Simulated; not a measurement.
**Harmonic thermodynamics of LaB₆**

The calculation used DFT PBE, scalar-relativistic, plane waves, PAW. Settings: 420 eV plane-wave cutoff, Γ-centred 8×8×8 mesh, Gaussian smearing of 0.10 eV. No spin polarisation. Phonons by linear response, acoustic sum rule imposed.

The cell, relaxed at this level:
Space group Pm-3m (No. 221). a = 4.155 Å, b = 4.155 Å, c = 4.155 Å, α = 90.00°, β = 90.00°, γ = 90.00°
```
atom  site  symmetry       x       y       z
  La    1b      m-3m  0.5000  0.5000  0.5000
   B    6e      4m.m  0.6998  0.0000  0.0000
```

The structure comes from a generated guess, relaxed at this level; another structure or a mixture of phases may lie lower. In a metal, frequencies and elastic constants depend on the k mesh and the smearing, soft modes and shear constants most. Some empty bands missed the eigensolver's threshold. The q mesh is coarse, so values between its points are rough.

Force constants from linear response on a 2×2×2 q mesh, interpolated to a fine mesh.

Phonon density of states, in bins of 20 cm⁻¹:
```csv
bin centre (cm⁻¹),share of modes (%)
10,0.0
30,0.0
50,0.1
70,0.5
90,6.1
110,7.4
130,0.0
150,0.0
170,0.0
190,0.2
210,0.4
230,0.6
250,1.0
270,1.3
290,2.1
310,2.7
330,2.0
350,0.8
370,1.3
390,1.4
410,1.9
430,1.9
450,1.0
470,2.5
490,3.1
510,2.6
530,1.6
550,3.4
570,5.3
590,5.8
610,0.0
630,0.0
650,0.0
670,0.0
690,11.2
710,3.1
730,0.1
750,0.7
770,1.0
790,1.4
810,1.2
830,1.2
850,1.6
870,2.6
890,1.4
910,1.6
930,1.2
950,0.2
970,0.0
990,0.0
1010,0.0
1030,0.0
1050,0.0
1070,0.0
1090,0.3
1110,4.6
1130,4.6
1150,0.4
1170,1.1
1190,1.4
1210,1.2
1230,0.5
1250,0.1
```

Problem. How much zero-point energy does an atom carry?

Solution. 110.2 meV.

Problem. How large are the vibrational entropy and heat capacity at 300 K?

Solution. S = 1.44 k_B and C_V = 1.66 k_B per atom, 55 % of the Dulong–Petit value.

Problem. Tabulate them against temperature.

Solution.
```csv
T (K),F_vib (meV/atom),S (k_B/atom),C_V (k_B/atom)
100,109.1,0.35,0.50
200,103.8,0.88,1.11
300,93.8,1.44,1.66
400,79.0,1.98,2.04
500,59.8,2.46,2.30
600,36.7,2.90,2.47
700,10.0,3.29,2.59
800,-19.9,3.64,2.68
900,-52.6,3.96,2.74
1000,-88.0,4.25,2.78
```

Run time: the PBE phonon run behind this needed 79 s (wall time) on 3 threads of Intel Xeon 6975P-C (Granite Rapids), with a peak memory of 1 GiB. Launch command: `dft run input.yaml --threads 3 --pin off --max-ram 7680MiB --backend cpu --events-out ev --progress --plain --runs-dir out`. The host was shared with other jobs. The program was a development build.
